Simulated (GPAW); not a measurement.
# TePt (P-6m2) in GPAW: single point with PBE

Aim: the single point of TePt with PBE.

Everything below comes from runs of GPAW 26.7.0. Logs are shortened: lines on timing, memory, paths and dates and some standing lists are left out, and cuts for length are marked. The log counts tension as positive stress, the text compression.

**1. The structure**

It takes space group P-6m2 (No. 187, hexagonal). Conventional cell: a = 3.955 Å, b = 3.955 Å, c = 3.860 Å, α = 90.00°, β = 90.00°, γ = 120.00°. Pt (site symmetry -6m2) has 6 Te at 2.99 Å as nearest neighbours. Te (site symmetry -6m2) has 6 Pt at 2.99 Å as nearest neighbours.

Measurements of this composition are mostly on another form, of space group No. 166.

**2. Single point, PBE**

Input file run.py:

```python
from ase.dft.bandgap import bandgap
from ase.io import read, write
from ase.units import GPa
from gpaw import GPAW, PW

atoms = read('TePt.xyz')

calc = GPAW(mode=PW(450),
            xc='PBE',
            kpts={'size': (6, 6, 6), 'gamma': True},
            occupations={'name': 'fermi-dirac', 'width': 0.05},
            nbands=22,
            maxiter=120,
            txt='gpaw.txt')
atoms.calc = calc
energy = atoms.get_potential_energy()
forces = atoms.get_forces()
stress = atoms.get_stress()
calc.write('gs.gpw')
write('result.traj', atoms)
print(f'Energy: {energy:.6f} eV')
print('Forces (eV/A):')
print(forces.round(4))
print('Stress (GPa):', (stress / GPa).round(3))
print('Fermi level:', round(calc.get_fermi_level(), 4), 'eV')
print(f'Gap: {bandgap(calc)[0]:.4f} eV, direct: {bandgap(calc, direct=True)[0]:.4f} eV')
```

Input file TePt.xyz:

```xyz
2
Lattice="3.9548758535 0.0000000000 0.0000000000 -1.9774379267 3.4250229579 0.0000000000 0.0000000000 0.0000000000 3.8597628900" Properties=species:S:1:pos:R:3 pbc="T T T"
Pt     0.0000000000      0.0000000000      0.0000000000
Te     1.9774379270      1.1416743192      1.9298814450
```

Potentials or basis: GPAW PAW data sets (gpaw-data 1.2.1), pw.

Started as:

```console
OMP_NUM_THREADS=1 python run.py
```

gpaw.txt:

```text
__  _  _
 | _ |_)|_||  |
 |__||  | ||/\| - 26.7.0

Input parameters:
  mode=PW(ecut=450.00000000000006),
  kpts=MonkhorstPack(size=(6, 6, 6), gamma=True),
  maxiter=120,
  nbands=22,
  occupations=Occupations(name='fermi-dirac', width=0.05),
  xc=XC(name='PBE')

Diagonalizing LCAO Hamiltonian
Converting LCAO to pw mode

             Te

       Pt

Atoms  # Å, Bohr magnetons
|   | symbol |        x |        y |        z |    initial magnetic moments |
|---|--------|----------|----------|----------|-----------------------------|
| 0 |     Pt | 0.000000 | 0.000000 | 0.000000 | ( 0.0000,  0.0000,  0.0000) |
| 1 |     Te | 1.977438 | 1.141674 | 1.929881 | ( 0.0000,  0.0000,  0.0000) |

Unit cell  # Å
| periodic |         x |        y |        z |  lengths |     angles |
|----------|-----------|----------|----------|----------|------------|
|      yes |  3.954876 | 0.000000 | 0.000000 | 3.954876 |  90.000000 |
|      yes | -1.977438 | 3.425023 | 0.000000 | 3.954876 |  90.000000 |
|      yes |  0.000000 | 0.000000 | 3.859763 | 3.859763 | 120.000000 |

Number of symmetries: 12
Symmetry operations  # r_c * U_cc + t_c -> r_c
|    | kind |            matrix            |
|----|------|------------------------------|
|  0 |  σ   |  1, 1, 0,  0,-1, 0,  0, 0, 1 |
|  1 |  C2  |  1, 1, 0,  0,-1, 0,  0, 0,-1 |
|  2 |  E   |  1, 0, 0,  0, 1, 0,  0, 0, 1 |
|  3 |  σ   |  1, 0, 0,  0, 1, 0,  0, 0,-1 |
|  4 |  C3  |  0, 1, 0, -1,-1, 0,  0, 0, 1 |
|  5 |  S3  |  0, 1, 0, -1,-1, 0,  0, 0,-1 |
|  6 |  σ   |  0,-1, 0, -1, 0, 0,  0, 0, 1 |
|  7 |  C2  |  0,-1, 0, -1, 0, 0,  0, 0,-1 |
|  8 |  σ   | -1, 0, 0,  1, 1, 0,  0, 0, 1 |
|  9 |  C2  | -1, 0, 0,  1, 1, 0,  0, 0,-1 |
| 10 |  C3  | -1,-1, 0,  1, 0, 0,  0, 0, 1 |
| 11 |  S3  | -1,-1, 0,  1, 0, 0,  0, 0,-1 |

BZ-sampling:
  Number of BZ points: 216
  Number of IBZ points: 28

  Monkhorst-Pack size: [6, 6, 6]
  Monkhorst-Pack shift: [0.08333333333333333, 0.08333333333333333, 0.08333333333333333]

K-points  # in reciprocal-cell coordinates
|     |                                coordinates |     weight |
|-----|--------------------------------------------|------------|
|   0 | (  0.00000000,   0.00000000,   0.00000000) | 0.00462963 |
|   1 | (  0.00000000,   0.00000000,   0.16666667) | 0.00925926 |
|   2 | (  0.00000000,   0.00000000,   0.33333333) | 0.00925926 |
|   3 | (  0.00000000,   0.00000000,   0.50000000) | 0.00462963 |
|   4 | (  0.16666667,   0.00000000,   0.00000000) | 0.02777778 |
|   5 | (  0.16666667,   0.00000000,   0.16666667) | 0.05555556 |
|   6 | (  0.16666667,   0.00000000,   0.33333333) | 0.05555556 |
|   7 | (  0.16666667,   0.00000000,   0.50000000) | 0.02777778 |
|   8 | (  0.33333333,  -0.16666667,   0.00000000) | 0.02777778 |
|   9 | (  0.33333333,  -0.16666667,   0.16666667) | 0.05555556 |
| ... |                                            |            |
|  27 | (  0.50000000,   0.50000000,   0.50000000) | 0.01388889 |

Plane wave coefficients: 1152
Cutoff: 450.00000000000006 eV

Spin-components: 1 (collinear spins)
Bands:           22
Projectors:      11
Spin-degeneracy: 2
Datatype:        complex128

Parallelization:
  kpt:    1
  domain: 1
  band:   1

Density:
  Valence electrons: 22.0
  Components: 1
  Grid points: [20 20 20]
  Charge: 0.0  # |e|

Potential:
  Grid points: [20 20 20]

species:
  Pt:
    name:    Platinum
    Z:       78.0
    valence: 16
    core:    62
    charge:  0.0  # [|e|]
    compensation charges:
      type: gauss
      rc: 0.41  # [Å]
      lmax: 2
    cutoffs:
      filter: 2.26  # [Å]
      core: 2.26  # [Å]
    projectors
    | kind |    occ | energy [eV] | rcut [Å] |
    |------|--------|-------------|----------|
    |   6s |  1.000 |      -5.628 |    1.307 |
    |   5p |  6.000 |     -56.051 |    1.371 |
    |   6p |  0.000 |      -0.845 |    1.371 |
    |   5d |  9.000 |      -6.153 |    1.307 |
    |    s |        |      21.583 |    1.307 |
    |    d |        |      21.058 |    1.307 |

    Using partial waves for Pt as LCAO basis

  Te:
    name:    Tellurium
    Z:       52.0
    valence: 6
    core:    46
    charge:  0.0  # [|e|]
    compensation charges:
      type: gauss
      rc: 0.36  # [Å]
      lmax: 2
    cutoffs:
      filter: 2.09  # [Å]
      core: 3.17  # [Å]
    projectors
    | kind |    occ | energy [eV] | rcut [Å] |
    |------|--------|-------------|----------|
    |   5s |  2.000 |     -15.089 |    1.180 |
    |   5p |  4.000 |      -5.955 |    1.196 |
    |    s |        |      12.123 |    1.180 |
    |    p |        |      21.256 |    1.196 |
    |    d |        |       0.000 |    1.238 |

    Using partial waves for Te as LCAO basis

Reference energy: -685166.046201  # eV

eigensolver:
  PPCG
  Converge bands: occupied
  niter=2

density mixing:
  MSR1-Mixer
  Pratt-step length: 0.05
  Maximum mixing coefficient: 0.75
  Old densities: 10
  SVD Regularization: 0.005
  Good broyden scale: 1.0
  Trust region scale: 1.0
  Backstep threshold: 4.0
  History deletion threshold: 6.0
  Fourier metric: weight=20.0, sigma=0.015

occupation numbers:
  Fermi-Dirac:
    width: 0.0500  # eV

poisson solver:
  ecut: 3600.0000000000005  # eV

xc functional:
  name: PBE with 2 nearest neighbor stencil

convergence criteria:
- Maximum [total energy] change in last 3 cyles: 0.0005 eV / valence electron
- Maximum integral of absolute [dens]ity change: 0.0001 electrons / valence electron
- Maximum integral of absolute [eigenst]ate change: 4e-08 eV^2 / valence electron
maximum number of iterations: 120

SCF iterations
|iter     | |      energy | eigst |  dens |
|---------|-|-------------|-------|-------|
|iter:   1| |   -9.275151 | -0.04 |       |
|iter:   2| |   -9.252196 | -2.38 | -1.31 |
|iter:   3| |   -9.139643 | -2.43 | -1.35 |
|iter:   4| |   -9.139238 | -3.04 | -1.94 |
|iter:   5| |   -9.137887c| -4.04 | -2.31 |
|iter:   6| |   -9.138255c| -4.19 | -2.55 |
|iter:   7| |   -9.138263c| -6.18 | -3.46 |
|iter:   8| |   -9.138264c| -6.92 | -3.92 |
|iter:   9| |   -9.138264c| -7.69c| -4.78c|

Converged in 9 steps
Energy contributions relative to reference atoms: (reference = -685166.046201)

Energy contributions:
  Kinetic:         -20.727001
  Coulomb:          16.963292
  Zero:             -0.493390
  External:          0.000000
  Xc:               -4.872556
  Entropy:          -0.017218
  Spinorbit:         0.000000
  ----------------------------
  Free energy:      -9.146873
  Extrapolated:     -9.138264

dipole moment: (-4.048786, -13.037454, -12.994936)  # |e|*Ang

Fermi level: 6.708
Eigenvalues  # (at kpt = [0.000, 0.000, 0.000])
| band index |      eig [eV] | occ [0-2] |
|------------|---------------|-----------|
|          0 |       -45.243 |     2.000 |
|        ... |               |           |
|          2 |       -45.120 |     2.000 |
|          3 |        -5.834 |     2.000 |
|          4 |         3.634 |     2.000 |
|          5 |         3.634 |     2.000 |
|          6 |         3.716 |     2.000 |
|          7 |         4.688 |     2.000 |
|          8 |         4.688 |     2.000 |
|          9 |         5.309 |     2.000 |
|         10 |         7.279 |     0.000 |
|         11 |         7.671 |     0.000 |
|         12 |         7.671 |     0.000 |
|         13 |        12.958 |     0.000 |
|         14 |        13.350 |     0.000 |
|         15 |        13.350 |     0.000 |
|         16 |        16.984 |     0.000 |
|         17 |        18.549 |     0.000 |
|        ... |               |           |
|         21 |        21.656 |     0.000 |

No gap
No difference between direct/indirect transitions

Forces  # eV/Ang
|        x |        y |       z |
|----------|----------|---------|
| -0.00000 | -0.00000 | 0.00000 |  # Pt   0
| -0.00000 |  0.00000 | 0.00000 |  # Te   1

Stress tensor  # eV/Ang^3
|         x |         y |        z |
|-----------|-----------|----------|
|  0.064171 | -0.000000 | 0.000000 |
| -0.000000 |  0.064171 | 0.000000 |
|  0.000000 |  0.000000 | 0.096452 |

# Writing to gs.gpw (mode='')
```

Wall time 15 s (1 thread of Intel Xeon at 2.70GHz, shared host); peak memory 0.15 GiB.

Results:

- Free energy: -9.1469 eV
- Pressure: -12.0 GPa
- Band gap on the k mesh: none (metal or under the smearing width)

Stress tensor (GPa, compression positive):
```
-10.28   0.00   0.00
  0.00 -10.28   0.00
  0.00   0.00 -15.45
```

Caveat: the cutoff is short for stress and forces, so pressures can be off by a GPa or more. The run has no spin-orbit coupling, so splittings on Pt, Te are missing.
